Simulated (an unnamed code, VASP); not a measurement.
## AlCo (CoAl strained to the junction's net): VASP beside the unnamed code

One calculation is typed for both programs; each brings its own data sets. How far apart do they land? The cell is generated by rule, not measured, and may not be a known phase. The structure shown is the end of the unnamed-code relaxation below.

Program: the unnamed code. Level of theory: plane waves, with VASP 6.6.1 beside it; PBE. Results are calculated unless marked as measured.

### 1. Starting point

The structure is tetragonal, space group P4/mmm (No. 123). The conventional cell has a = 2.786 Å, b = 2.786 Å, c = 2.928 Å, α = 90.00°, β = 90.00°, γ = 90.00°. Co has 8 Al at 2.45 Å nearest. Nearest to Al lie 8 Co at 2.45 Å. Farther neighbours are not listed.

Coordinates:

```cif
data_structure
_symmetry_space_group_name_H-M 'P4/mmm'
_symmetry_Int_Tables_number 123
_cell_length_a 2.7860
_cell_length_b 2.7860
_cell_length_c 2.9281
_cell_angle_alpha 90.000
_cell_angle_beta 90.000
_cell_angle_gamma 90.000
_cell_volume 22.73
loop_
_atom_site_label
_atom_site_type_symbol
_atom_site_symmetry_multiplicity
_atom_site_Wyckoff_symbol
_atom_site_fract_x
_atom_site_fract_y
_atom_site_fract_z
_atom_site_occupancy
Co1 Co 1 a 0.00000 0.00000 0.00000 1
Al1 Al 1 d 0.50000 0.50000 0.50000 1
```

### 2. The unnamed code: relaxation, PBE

The unnamed code runs on its default PAW (the set named soft_2) files.

This run makes the geometry at which the two programs are then compared.

Contents of input.yaml:

```yaml
crystal:
  lattice:
    - [2.786, 0.0, 0.0]
    - [0.0, 2.786, 0.0]
    - [0.0, 0.0, 2.8948]
  atoms:
    - { symbol: Co, position: [0.0, 0.0, 0.0] }
    - { symbol: Al, position: [0.5, 0.5, 0.5] }
kpoints:
  mp_grid: { grid: [12, 12, 11] }
scf:
  occupations: { method: fermi_dirac, width: 0.1 }
  max_iter: 150
hamiltonian:
  xc: pbe
relax:
  f_tol: 0.01
  max_steps: 40
  cell: { fix: [a, b, angles] }
```

Run with:

```console
dft run input.yaml --threads 4 --pin off --max-ram 10240MiB --backend cpu --events-out ev --progress --plain --runs-dir out
```

Numbers of over 12 decimals in the logs are rounded to 6 here.

The program printed:

```text
Engine: dft, aarch64-unknown-linux-gnu
Pseudopotentials: kind: paw
Pseudopotential: Co, paw, valence charge 17, recommended cutoff 420 eV (normal), Co.paw
Pseudopotential: Al, paw, valence charge 3, recommended cutoff 420 eV (normal), Al.paw
Functional definition: PBE
  parameter kappa = 0.804
  parameter beta = 0.066725
  exchange = pbe_x(kappa = kappa, mu = beta*pi^2/3)
  correlation = pbe_c(beta = beta)
Crystal: 2 atoms, lattice volume = 22.469 Å³
Basis set: ecut = 420 eV, 453 PW (Γ), exchange–correlation on 40×40×40 points (8 copies of the dense FFT grid, shifted against one another)
Bands: 14, of which v1, the nominal top of the filled ones, is band 10 counted from 1 (9 counted from 0)
Symmetry: 16 space group operations
Space group: P4/mmm (ITA 123), of the structure as read, at distance tolerance 2.8e-5 Å
k-points: 168 of 1584
Non-local potential: Co, projectors of the file, l = 0: 3, l = 1: 2, l = 2: 3, l = 3: 1
Non-local potential: Al, projectors of the file, l = 0: 2, l = 1: 2, l = 2: 1
PAW form: soft (Blöchl's): semilocal exchange-correlation on the pseudo side does not see the compensation charge
PAW one-centre angular grid: Co, 590 points (default); XC on 64 Gauss nodes
PAW one-centre angular grid: Al, 110 points (default); XC on 64 Gauss nodes
Initial density: superposition of atomic densities (neutral atoms: chi_scale 0, normalization atom), corrected by the library's trained network
Initial wavefunctions: pseudopotential atomic-orbital guess
Functional: x = pbe(κ = 0.804, μ = 0.219515), c = pbe(β = 0.066725)
SCF iter   1: F=—  HF=-5664.830106 eV  |F-HF|=—  |Δ(HF+E_count)|=         —  Δρ=1.06e-2  dr2=1.75e-2  ethr=1.77e-3  ⟨swp⟩=4.2  Hψ=10820  notcnv=0
preconditioner: auto → none  [metal: Δε(μ)=0.044 eV  Ē_g=8.446 eV  σ=0.100 eV  W_gap=0.11  n_scr=6 (ndim 8)  ℏωp=27.1 eV  f_vac=0.000  D(μ)=0.83/eV (n_scr^D=6)  sad-step TF]
SCF iter   2: F=—  HF=-5664.828881 eV  |F-HF|=—  |Δ(HF+E_count)|=   1.22e-3  Δρ=5.70e-3  dr2=5.72e-3  ethr=8.75e-5  ⟨swp⟩=1.0  Hψ=3696  notcnv=0
SCF iter   3: F=—  HF=-5664.828253 eV  |F-HF|=—  |Δ(HF+E_count)|=   6.28e-4  Δρ=7.92e-4  dr2=9.99e-5  ethr=2.86e-5  ⟨swp⟩=1.0  Hψ=2360  notcnv=0
SCF iter   4: F=—  HF=-5664.828306 eV  |F-HF|=—  |Δ(HF+E_count)|=   5.25e-5  Δρ=1.60e-4  dr2=1.48e-6  ethr=4.99e-7  ⟨swp⟩=2.3  Hψ=3090  notcnv=0
iter 5 did not close the SCF: its close was put off for the readings that it lacked (scf_convergence_deferred on its scf_iter line)
SCF iter   5: F=-5664.828306 eV  HF=-5664.828306 eV  |F-HF|=5.09e-8  |Δ(HF+E_count)|=   4.50e-7  Δρ=2.77e-5  dr2=5.50e-8  ethr=7.40e-9  ⟨swp⟩=2.3  Hψ=3922  notcnv=0
SCF iter   6: F=-5664.828306 eV  HF=-5664.828306 eV  |F-HF|=6.35e-9  |Δ(HF+E_count)|=   1.63e-8  Δρ=8.72e-6  dr2=7.33e-9  ethr=2.75e-10  ⟨swp⟩=2.5  Hψ=7438  notcnv=0
SCF 1 converged in 6 iterations: F = -5664.828306 eV  dr2 = 7.33e-9
  greatest PAW one-centre occupation: 1.000 electrons in one spin orbital (limit 2), on the Co atom at site 0 (counted from 0), in its partial waves of l = 1
relax step   1: F+E_penalty+E_count = -5664.82830638 eV  Δ(F+E_penalty+E_count) = +0.000e0 eV  max|allowed force component| = 1.726e-31 eV/Å  Δτ_max = 0.0000 Å  P = +6.468 GPa  Ω = 22.469 Å³  fix = [a, b, alpha, beta, gamma]  reactions: a +8.237, b +8.237 GPa  (6 SCF iters, dr2 threshold 1.00e-7 eV, accepted)
[...]
relax step   2: F+E_penalty+E_count = -5664.82995390 eV  Δ(F+E_penalty+E_count) = -1.648e-3 eV  max|allowed force component| = 5.103e-30 eV/Å  Δτ_max = 0.0000 Å  P = +5.369 GPa  Ω = 22.596 Å³  energy of the carried Pulay correction = -9.056e-5 eV  fix = [a, b, alpha, beta, gamma]  reactions: a +7.323, b +7.323 GPa  (6 SCF iters, dr2 threshold 2.00e-7 eV, accepted)
[...]
relax step   3: F+E_penalty+E_count = -5664.83045923 eV  Δ(F+E_penalty+E_count) = -5.053e-4 eV  max|allowed force component| = 1.381e-30 eV/Å  Δτ_max = 0.0000 Å  P = +4.311 GPa  Ω = 22.722 Å³  energy of the carried Pulay correction = -1.800e-4 eV  fix = [a, b, alpha, beta, gamma]  reactions: a +6.438, b +6.438 GPa  (6 SCF iters, dr2 threshold 2.00e-7 eV, accepted)
[...]
relax step   4: F+E_penalty+E_count = -5664.83045654 eV  Δ(F+E_penalty+E_count) = +2.690e-6 eV  max|allowed force component| = 2.465e-32 eV/Å  Δτ_max = 0.0000 Å  P = +4.269 GPa  Ω = 22.727 Å³  energy of the carried Pulay correction = -1.836e-4 eV  fix = [a, b, alpha, beta, gamma]  reactions: a +6.403, b +6.403 GPa  (6 SCF iters, dr2 threshold 8.11e-9 eV, accepted)
[...]
relax step   5: F+E_penalty+E_count = -5664.83066578 eV  Δ(F+E_penalty+E_count) = -2.092e-4 eV  max|allowed force component| = 4.930e-32 eV/Å  Δτ_max = 0.0000 Å  P = +4.286 GPa  Ω = 22.727 Å³  fix = [a, b, alpha, beta, gamma]  reactions: a +6.412, b +6.412 GPa  stress off target by 3.22e-2 GPa on what of the cell is left free  SCF on the basis re-selected at this cell (its energy is not comparable with the rows above)  (6 SCF iters)
basis re-selected at this cell: Δ(F+E_penalty+E_count) = -2.092e-4 eV, ΔP = +0.017 GPa vs the last step (what re-selecting the basis moved, of the pressure what is left beyond the Pulay correction that the steps carried, after the strain that the cell walked since its last selection, with what the two solves' SCF thresholds leave and, on support functions, any second-order correction that the steps lacked; it is no m [...]
SCF converged after 6 iterations
Free energy (F): -5664.830666 eV
Harris-Foulkes:  -5664.830666 eV  (|F-HF|=3.64e-12)
Internal energy: -5664.802534 eV  (E = F + TS)
E sigma→0 (E₀):  -5664.816600 eV
Entropy (-TS):   -0.028131 eV (-14.066 meV/atom)
Fermi energy:    14.720979 eV
--- Per-component energies (eV) ---
  E_band       = -278.335750
  E_kinetic    = 484.326585
  E_local      = -3652.339341  (includes V_loc(G=0)·N_el)
  E_nonlocal   = 466.553019
  E_hartree    = 1578.961965
  E_xc         = -201.132175
  E_vxc        = -237.324268  (∫ρ·V_xc dr)
  E_paw        = -1985.368567  (= ΣΔE_a)
  E_vpaw       = -497.475707  (= ΣTr[D̂ρ^β])
  E_aug_tail   = 0.000073  (compensation charges beyond the density's cutoff)
  E_ewald      = -2355.804093
  E_smearing   = -0.028131  (= −TS)
  E_closure    = -0.000000  (closes the sum)
  Σ components = -5664.830666   (vs F -5664.830666, Δ=0.00e0)
--- Forces (eV/Å), atoms counted from 1 ---
  atom   1  Co    -0.00000000    -0.00000000     0.00000000
  atom   2  Al     0.00000000    -0.00000000     0.00000000
  max |Σ_I F_I| component: 1.48e-31 eV/Å
--- Stress (GPa, compression-positive) ---
        6.412324       0.000000       0.000000
        0.000000       6.412324       0.000000
        0.000000       0.000000       0.032229
  P = ⅓ Tr σ = 4.2856 GPa (42.856 kbar)
--- Relaxed structure (4 steps of the walk, 4 accepted, 1 SCFs on fresh bases) ---
  F+E_penalty+E_count = -5664.83066578 eV   max|allowed force component| = 4.930e-32 eV/Å   (the final SCF, on the basis selected at the relaxed cell)
  cell:  # Å, volume = 22.7274 Å³
    - [2.786, 0.0, 0.0]
    - [0.0, 2.786, 0.0]
    - [0.0, 0.0, 2.928116]
  atoms:
    - { symbol: Co, position: [0, 0, 0.0] }
    - { symbol: Al, position: [0.5, 0.5, 0.500000] }
```

Run time: 2.8 s. Hardware: 4 threads of Arm Neoverse V2, shared host; peak memory 0.36 GiB.

### 3. VASP: single point, PBE

The same cell, functional, mesh and smearing now go to VASP, with its own data sets.

Lines of VASP's logs that name or quote its potential files are left out.

Contents of INCAR:

```
SYSTEM = AlCo
PREC = Accurate
ENCUT = 600
EDIFF = 1E-06
NELM = 120
ISMEAR = -1
SIGMA = 0.1
LREAL = .FALSE.
ALGO = Normal
GGA = PE
NBANDS = 12
LASPH = .TRUE.
LORBIT = 11
LWAVE = .FALSE.
LCHARG = .FALSE.
ISIF = 2
GGA_COMPAT = .FALSE.
```

Contents of POSCAR:

```
AlCo
1.0
    2.7860000000      0.0000000000      0.0000000000
    0.0000000000      2.7860000000      0.0000000000
    0.0000000000      0.0000000000      2.9281161990
Co Al
1 1
Direct
    0.0000000000      0.0000000000      0.0000000000
    0.5000000000      0.5000000000      0.5000000000
```

Contents of KPOINTS:

```
Automatic mesh
0
Gamma
12 12 11
0 0 0
```

Potentials, in the order of the species: Co and Al (PBE family, release 64).

Run with:

```console
mpirun -np 1 vasp_std
```

The program printed:

```text
[banner, memory and clock lines left out]
running    1 mpi-ranks, on    1 nodes
 distrk:  each k-point on    1 cores,    1 groups
 distr:  one band on    1 cores,    1 groups

 POSCAR found type information on POSCAR CoAl
 POSCAR found :  2 types and       2 ions
 LDA part: xc-table for (Slater+PW92), standard interpolation
 POSCAR, INCAR and KPOINTS ok, starting setup
 FFT: planning ... GRIDC
 FFT: planning ... GRID_SOFT
 FFT: planning ... GRID
 WAVECAR not read
 entering main loop
       N       E                     dE             d eps       ncg     rms          rms(c)
DAV:   1     0.413576510337E+02    0.41358E+02   -0.58805E+03  4072   0.119E+03
DAV:   2    -0.117911789524E+02   -0.53149E+02   -0.49072E+02  4132   0.192E+02
DAV:   3    -0.136172406397E+02   -0.18261E+01   -0.18051E+01  4952   0.421E+01
DAV:   4    -0.136475367204E+02   -0.30296E-01   -0.30287E-01  4648   0.476E+00
DAV:   5    -0.136485448245E+02   -0.10081E-02   -0.10081E-02  5016   0.950E-01    0.126E+01
DAV:   6    -0.162415589755E+02   -0.25930E+01   -0.60176E+01  4520   0.106E+02    0.171E+01
DAV:   7    -0.120164148368E+02    0.42251E+01   -0.28536E+01  4548   0.677E+01    0.183E+00
DAV:   8    -0.119940449295E+02    0.22370E-01   -0.17782E-01  4352   0.336E+00    0.110E+00
DAV:   9    -0.119815456003E+02    0.12499E-01   -0.27470E-02  5196   0.217E+00    0.276E-01
DAV:  10    -0.119812070930E+02    0.33851E-03   -0.56185E-04  4824   0.238E-01    0.135E-01
DAV:  11    -0.119811914293E+02    0.15664E-04   -0.23985E-05  5448   0.473E-02    0.114E-02
DAV:  12    -0.119811907697E+02    0.65954E-06   -0.25728E-06  4324   0.164E-02
   1 F= -.11981191E+02 E0= -.11967079E+02  d E =-.282232E-01
```

OUTCAR, selected parts (step 3):

```text
ion  position               nearest neighbor table
   1  0.000  0.000  0.000-   2 2.45   2 2.45   2 2.45   2 2.45   2 2.45   2 2.45   2 2.45   2 2.45

  LATTYP: Found a simple tetragonal cell.
 ALAT       =     2.7860000000
 C/A-ratio  =     1.0510108396

 Subroutine GETGRP returns: Found 16 space group operations
 (whereof 16 operations were pure point group operations)

The static configuration has the point symmetry D_4h.

 Found    168 irreducible k-points:

   k-points           NKPTS =    168   k-points in BZ     NKDIM =    168   number of bands    NBANDS=     12

   dimension x,y,z NGX =    24 NGY =   24 NGZ =   24
   dimension x,y,z NGXF=    48 NGYF=   48 NGZF=   48

   ENCUT  =  600.0 eV  44.10 Ry    6.64 a.u.   5.56  5.56  5.85*2*pi/ulx,y,z

   NELECT =      12.0000    total number of electrons

 k-points in reciprocal lattice and weights: Automatic mesh
   0.00000000  0.00000000  0.00000000       0.001
   0.08333333  0.00000000  0.00000000       0.003
   0.16666667  0.00000000  0.00000000       0.003
   0.25000000  0.00000000  0.00000000       0.003
   0.33333333  0.00000000  0.00000000       0.003
   0.41666667  0.00000000  0.00000000       0.003
   0.50000000  0.00000000  0.00000000       0.001
   0.08333333  0.08333333  0.00000000       0.003
   0.16666667  0.08333333  0.00000000       0.005
[...]
0.50000000  0.41666667  0.45454545       0.005
   0.50000000  0.50000000  0.45454545       0.001

 average (electrostatic) potential at core
       1 -77.5558       2 -68.9523

 E-fermi :  10.7333

 k-point     1 :       0.0000    0.0000    0.0000
  band No.  band energies     occupation
    ...
      2       7.7400      2.00000
      3       7.8260      2.00000
      4       9.9168      1.99943
      5       9.9168      1.99943
      6      10.0875      1.99687
      7      15.6973      0.00000
      8      17.5029      0.00000
      9      17.5029      0.00000
     10      19.3683      0.00000
     11      19.8008      0.00000
    ...

 k-point     2 :       0.0833    0.0000    0.0000
  band No.  band energies     occupation
    ...
      2       7.7676      2.00000
      3       7.8357      2.00000
      4       9.8244      1.99977
      5       9.9255      1.99938
      6      10.0168      1.99845
      7      15.9037      0.00000
      8      16.1674      0.00000
      9      17.6871      0.00000
     10      19.4200      0.00000
     11      20.8970      0.00000
    ...

 k-point     3 :       0.1667    0.0000    0.0000
  band No.  band energies     occupation
    ...
      2       7.7355      2.00000
      3       7.9187      2.00000
      4       9.5925      1.99998
      5       9.8337      1.99975
      6       9.9494      1.99921
      7      14.2511      0.00000
      8      16.4798      0.00000
      9      18.2125      0.00000
     10      19.3917      0.00000
     11      22.2919      0.00000
    ...

  Total        0.8984872      0.8984872     -0.0059961      0.0000000      0.0000000      0.0000000
  in kB       63.3391079     63.3391079     -0.4226981      0.0000000      0.0000000      0.0000000
  external PRESSURE =      42.0851725 kB  Pullay stress =       0.0000000 kB

  energy-cutoff  :      600.00
  volume of cell :       22.73
      direct lattice vectors                 reciprocal lattice vectors
     2.786000000  0.000000000  0.000000000     0.358937545  0.000000000  0.000000000
     0.000000000  2.786000000  0.000000000     0.000000000  0.358937545  0.000000000
     0.000000000  0.000000000  2.928116199     0.000000000  0.000000000  0.341516501

 POSITION                                       TOTAL-FORCE (eV/Angst)
 -----------------------------------------------------------------------------------
      0.00000      0.00000      0.00000         0.000000      0.000000      0.000000
      1.39300      1.39300      1.46406         0.000000      0.000000      0.000000
 -----------------------------------------------------------------------------------
    total drift:                                0.000000      0.000000      0.000000

  FREE ENERGIE OF THE ION-ELECTRON SYSTEM (eV)
  ---------------------------------------------------
  free  energy   TOTEN  =       -11.9811907697 eV

  energy  without entropy=      -11.9529675757  energy(sigma->0) =      -11.96707917

 total charge
# of ion       s       p       d       tot
------------------------------------------
    1        0.444   0.521   7.521   8.486
    2        0.397   0.438   0.000   0.835
--------------------------------------------------
tot          0.841   0.958   7.521   9.320

[... 3 further parts left out ...]
```

This run has no spin polarisation, so a moment on Co, if there is one, isn't seen.

### 4. Comparison

Known differences besides the potentials themselves: the data sets hold 20 valence electrons in the unnamed code (on its default PAW (the set named soft_2) files) and 12 in VASP; the cutoff is 420 eV in the unnamed code and 600 eV in VASP; the unnamed code's pressure holds a Pulay correction, VASP's none. Total energies have different zeros and are not compared.

Both answers:

| quantity | unnamed code | VASP | difference |
| --- | --- | --- | --- |
| pressure (GPa) | 4.29 | 4.21 | +0.08 |

### 5. Results

* difference in pressure (single point, PBE): 0.077 GPa

In words: The difference in pressure is 0.077 GPa (single point, PBE), within the 1 GPa picked in this series as the mark of a large difference. The data sets hold unlike numbers of valence electrons (20 in the unnamed code and 12 in VASP), so part of the differences may come from the potentials. Such differences can come from data sets, numerical settings and the points named under the comparisons, not from the functional's error against experiment.

[Lines on the potential files, build, host, timing and source positions are cut from VASP's logs without a mark.]

[Logs are printed without paths, hosts, clocks, repeated set-up lines and the standing remarks that a program may print on its own settings, such as how far it seeks lower states.]

[Hosts, paths, dates, database ids (printed as entryN), source tags and the programs' standing remarks are cut or masked in the printed files.]

[VASP runs that did not converge can be left out without a line of their own.]
